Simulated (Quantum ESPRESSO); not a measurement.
**ReSe2 in Quantum ESPRESSO: the effect of magnetic state**

The system is ReSe2.

```xyz
3
Lattice="3.2865 -2.0147 0.0000 3.2865 2.0147 0.0000 -0.0032 0.0000 4.6347" Properties=species:S:1:pos:R:3 pbc="T T T"
Re    0.0000    0.0000    0.0000
Se    4.5206    0.0000    1.3390
Se    2.0491    0.0000    3.2957
```

The cell comes from a database or a generator and needn't be the stable form of this composition.

Alike in all runs:

```yaml
Program: Quantum ESPRESSO 7.5
Task: single point
Functional: PBE
Potentials_or_basis: GBRV 1.5 PBE
Cutoff: 612 eV
Density_cutoff: 4898 eV
k_mesh: 6 × 6 × 4
Occupations: gaussian, width 0.05 eV
Hubbard_terms: Re d U = 6 eV
```

```csv
magnetic state,spin,starting moments,fixed moment,pressure (GPa),largest force (eV/Å)
nm,no spin polarisation,-,-,-0.8,0.75
nm_spin,"collinear spin, zero start","[0.0, 0.0, 0.0] μB",0 μB,-0.8,0.75
fm,"collinear spin, ferromagnetic start","[3.0, 0.0, 0.0] μB",-,?,?
```

Task: What does the run with magnetic state fm give?

Result: Pressure 11.9 GPa; largest force 1.71 eV/Å.

Caveats: U without spin polarisation on a metal has little footing (some runs); the total moment is fixed, so each spin has its own Fermi level (some runs); forces of over 1 eV/Å show positions far from the minimum, so gaps and moduli don't describe the material at rest (some runs).

Run times: 3 timed runs behind this (PBE+U single point; inputs of 3 atoms) needed 54 s to 1.9 min of wall time each, on 2 MPI ranks of Intel Xeon Platinum 8488C (Sapphire Rapids). The hosts were shared with other jobs, which can slow a run.
